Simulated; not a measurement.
# SiS2: how the settings move a single-point run

Aim: see which settings change the result for SiS2, by how much, and at what cost. The cell is built on a prototype (fluorite) and needn't be the phase found in nature.

Computed with an electronic-structure code (reference: DFT, HSE06, plane waves, PAW, unless a step's input says otherwise).

1 further run of the same task is left out (it didn't finish).

### 1 The structure to begin with

It takes space group Fm-3m (No. 225, cubic). The conventional cell has a = 5.894 Å, b = 5.894 Å, c = 5.894 Å, α = 90.00°, β = 90.00°, γ = 90.00°. Around Si (site symmetry m-3m) lie 8 S at 2.55 Å. Around S (site symmetry -43m) lie 4 Si at 2.55 Å.

Coordinates:

```
Si S
1.0
     0.00000    2.94697    2.94697
     2.94697    0.00000    2.94697
     2.94697    2.94697    0.00000
Si S
1 2
Direct
  0.00000 0.00000 0.00000
  0.25000 0.25000 0.25000
  0.75000 0.75000 0.75000
```

### 2 The reference run

File input.yaml:

```yaml
crystal:
  lattice:
    - [0.0, 2.9469662673, 2.9469662673]
    - [2.9469662673, 0.0, 2.9469662673]
    - [2.9469662673, 2.9469662673, 0.0]
  atoms:
    - { symbol: Si, position: [0.0, 0.0, 0.0] }
    - { symbol: S, position: [0.25, 0.25, 0.25] }
    - { symbol: S, position: [0.75, 0.75, 0.75] }
kpoints:
  mp_grid: { grid: [4, 4, 4] }
hamiltonian:
  xc: hse06
scf:
  occupations: { method: fermi_dirac, width: 0.02 }
  n_extra_bands: 4
output:
  forces: true
  stress: true
  eigenvalues: true
```

Launch:

```sh
$ dft run input.yaml --threads 4 --pin off --max-ram 3686MiB --backend cpu --events-out ev --progress --plain --runs-dir out
```

### 3 Variant: exchange pbe, correlation pbe, coeff 0.1, omega 0.3

Edit input.yaml of step 2 so:

```diff
@@ -12,3 +12,3 @@
 hamiltonian:
-  xc: hse06
+  xc: { exchange: pbe, correlation: pbe, exx: { coeff: 0.1, omega: 0.3 } }
 scf:
```

### 4 Variant: exchange pbe, correlation pbe, coeff 0.5, omega 0.2078

Edit input.yaml of step 2 so:

```diff
@@ -12,3 +12,6 @@
 hamiltonian:
-  xc: hse06
+  xc:
+    exchange: pbe
+    correlation: pbe
+    exx: { coeff: 0.5, omega: 0.2078 }
 scf:
```

### 5 Changing settings: exchange pbe, correlation pbe, coeff 0.1

Edit input.yaml of step 2 so:

```diff
@@ -12,3 +12,3 @@
 hamiltonian:
-  xc: hse06
+  xc: { exchange: pbe, correlation: pbe, exx: { coeff: 0.1 } }
 scf:
```

### 6 Changed: exchange pbe, correlation pbe, coeff 1.0

Edit input.yaml of step 2 so:

```diff
@@ -12,3 +12,3 @@
 hamiltonian:
-  xc: hse06
+  xc: { exchange: pbe, correlation: pbe, exx: { coeff: 1.0 } }
 scf:
```

### 7 Changed: xc_grid 3

Edit input.yaml of step 2 so:

```diff
@@ -20 +20,3 @@
   eigenvalues: true
+basis:
+  xc_grid: 3
```

Before running it: what results should come out? Wanted: for each run, ending; energy change; pressure; gap; force.

The runs gave:

| run | ending | energy change | pressure (GPa) | gap (eV) | force (eV/Å) | cycles | time |
| --- | --- | --- | --- | --- | --- | --- | --- |
| reference | converged | 0 | -0.9 | 0.00 | 0.00 | 16 | 6.6 s |
| 1: exchange pbe, correlation pbe, coeff 0.1, omega 0.3 | converged | not comparable | 1.1 | 0.00 | 0.00 | 17 | 6.2 s |
| 2: exchange pbe, correlation pbe, coeff 0.5, omega 0.2078 | converged | not comparable | -4.0 | 0.00 | 0.00 | 36 | 9 s |
| 3: exchange pbe, correlation pbe, coeff 0.1 | converged | not comparable | 1.4 | 0.00 | 0.00 | 25 | 7.3 s |
| 4: exchange pbe, correlation pbe, coeff 1.0 | converged | not comparable | -11.6 | 0.00 | 0.00 | 42 | 11 s |
| 5: xc_grid 3 | converged | 0.0 meV/atom | -0.9 | 0.00 | 0.00 | 16 | 6.6 s |

Residual by cycle in the longest SCF loop of each run; runs are numbered as in the table. The quantity is the density residual dr2, in eV.

```csv
cycle,reference,run 1,run 2,run 3,run 4,run 5
1,0.00416,0.00429,1.6e-5,0.00431,1.1e-4,0.00416
2,0.00151,0.0015,6.6e-6,0.0015,6.3e-5,0.00151
3,1.6e-5,1.7e-5,7.9e-6,1.7e-5,6.3e-5,1.6e-5
4,1.7e-6,1.7e-6,4.1e-7,1.7e-6,2.8e-5,1.7e-6
5,2.7e-7,2.6e-7,2.7e-7,2.6e-7,1.6e-5,2.7e-7
6,2.6e-8,3.3e-8,2.3e-7,3.4e-8,1.5e-5,2.6e-8
7,9.6e-10,1.6e-9,1.9e-8,1.6e-9,8.2e-6,9.6e-10
8,6.6e-11,1.0e-10,1.4e-8,1.1e-10,4.3e-6,6.6e-11
9,-,-,3.9e-9,-,2.5e-6,-
10,-,-,-,-,5.0e-7,-
11,-,-,-,-,9.5e-9,-
```

What this shows: «xc_grid 3» leaves the energy as it was.

Run times: 6 timed runs behind this (inputs of 3 atoms) took 6.2 to 11 s of wall time each (median 7 s), on 4 threads of Arm Neoverse N1. Of these: HSE06 single point, 6.6 s. The hosts were shared, and the program was a development build.
